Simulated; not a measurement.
6 guesses for Sc2AlF3 and where they end

Level of theory: DFT PBE, scalar-relativistic, plane waves, PAW. Settings: cutoff 420 eV, Γ-centred meshes spaced at most about 0.3 Å⁻¹, and about 0.25 Å⁻¹ or finer for metals (2π included), Gaussian smearing. Collinear spin in cells that started with moments and kept them past the coarse steps, no spin elsewhere.

Each guess was relaxed in cell and atoms at zero pressure, within the symmetry of its start. All energies are static (0 K, no zero-point motion). Coordination counts F atoms around Al and Sc (those within 1.25 times the shortest such distance or 1.15 times the sum of covalent radii, 1.27 where that leaves under three; the shortest distance is added where it exceeds 1.18 times the sum of covalent radii; a slash parts the counts of unlike sites).

| guess | made from | start group | V start (Å³/atom) | end group | V end (Å³/atom) | coordination at the end | gap on mesh (eV) | largest moment (μB) | E over the lowest end (meV/atom) |
| --- | --- | --- | --- | --- | --- | --- | --- | --- | --- |
| 1 | CeAl2Pt3 type | P6/mmm | 14.1 | P6/mmm | 14.2 | Sc 6, Al 12 from 3.2 Å | 0 | - | 78 |
| 2 | La2Al3Ge type | P-6m2 | 16.9 | P-6m2 | 14.9 | Sc 6, Al 3 from 2.2 Å | 0 | 0.1 | 642 |
| 3 | random cell | P6/mmm | 16.9 | P6/mmm | 17.4 | Sc 2, Al 2 | 0 | - | 95 |
| 4 | Mg2Ni3P type | R-3m | 13.0 | R-3m | 19.1 | Sc 3, Al 6 from 2.9 Å | 0 | - | 0 |
| 5 | MgSc3Ru2 type | P4/mmm | 16.7 | ? | ? | ? | ? | ? | ? |
| 6 | MnAl2Cr3 type | P4mm | 15.1 | P4mm | 16.0 | Sc 4/8, Al 1 from 3.3 Å | 0 | - | 13 |

Guess 5 as it starts:

```cif
data_structure
_symmetry_space_group_name_H-M 'P 1'
_symmetry_Int_Tables_number 1
_cell_length_a 3.1067
_cell_length_b 3.1067
_cell_length_c 10.3851
_cell_angle_alpha 90.000
_cell_angle_beta 90.000
_cell_angle_gamma 90.000
_cell_volume 100.23
loop_
_atom_site_label
_atom_site_type_symbol
_atom_site_fract_x
_atom_site_fract_y
_atom_site_fract_z
_atom_site_occupancy
Sc1 Sc 0.50000 0.50000 0.84736 1
Sc2 Sc 0.50000 0.50000 0.15264 1
Al1 Al 0.50000 0.50000 0.50000 1
F1 F 0.00000 0.00000 0.00000 1
F2 F 0.00000 0.00000 0.71455 1
F3 F 0.00000 0.00000 0.28545 1
```

Q: Predict the end of this guess and its energy over the lowest end.

A: It ends in space group P4/mmm (No. 123), with a = 3.057 Å, c = 10.044 Å, 15.6 Å³/atom and no gap, without spin. It lies 0.35 eV/atom over the lowest end, above guess 3 and below guess 2. Counting F atoms around Al and Sc, this end has Sc 4, Al 8 from 3.4 Å and the lowest (guess 4) has Sc 3, Al 6 from 2.9 Å.

```cif
data_structure
_symmetry_space_group_name_H-M 'P4/mmm'
_symmetry_Int_Tables_number 123
_cell_length_a 3.0571
_cell_length_b 3.0571
_cell_length_c 10.0444
_cell_angle_alpha 90.000
_cell_angle_beta 90.000
_cell_angle_gamma 90.000
_cell_volume 93.87
loop_
_atom_site_label
_atom_site_type_symbol
_atom_site_symmetry_multiplicity
_atom_site_Wyckoff_symbol
_atom_site_fract_x
_atom_site_fract_y
_atom_site_fract_z
_atom_site_occupancy
Sc1 Sc 2 h 0.50000 0.50000 0.78938 1
Al1 Al 1 d 0.50000 0.50000 0.50000 1
F1 F 1 a 0.00000 0.00000 0.00000 1
F2 F 2 g 0.00000 0.00000 0.76751 1
```

Energies over the elements count from the elements' standard structures at the same level (F₂ as a molecule), with no fitted energy shifts.

Q: Is the lowest end bound against the elements?

A: Yes: its formation energy is −2.25 eV/atom. A negative formation energy is needed for stability but isn't enough: competing phases decide.

The k mesh leaves some 4 meV/atom of noise in the energy of each metallic cell. Weakly bound directions are ill-defined at this level, which has no dispersion term (P4mm), and this can change margins and order among such cells. A magnetic state wasn't ruled out in cells without spin, among them R-3m, P6/mmm at 17.4 Å³/atom. The magnetic state reached may not be the lowest. Cells relaxed within their symmetry can be saddle points. A lower structure may well exist outside this small set. Some types were kept out of the candidates beforehand, so the set may lack a known form.

Time and hardware: 6 of the runs behind this (PBE cell relaxation; inputs of 6 atoms) needed 70 s to 7.8 min of wall time each (median 1.7 min), on one thread of Arm Neoverse V2. Launch command: `dft run input.yaml --threads 1 --pin off --max-ram 2560MiB --backend cpu --events-out ev --progress --plain --runs-dir out`. The hosts were shared, and the program was a development build.
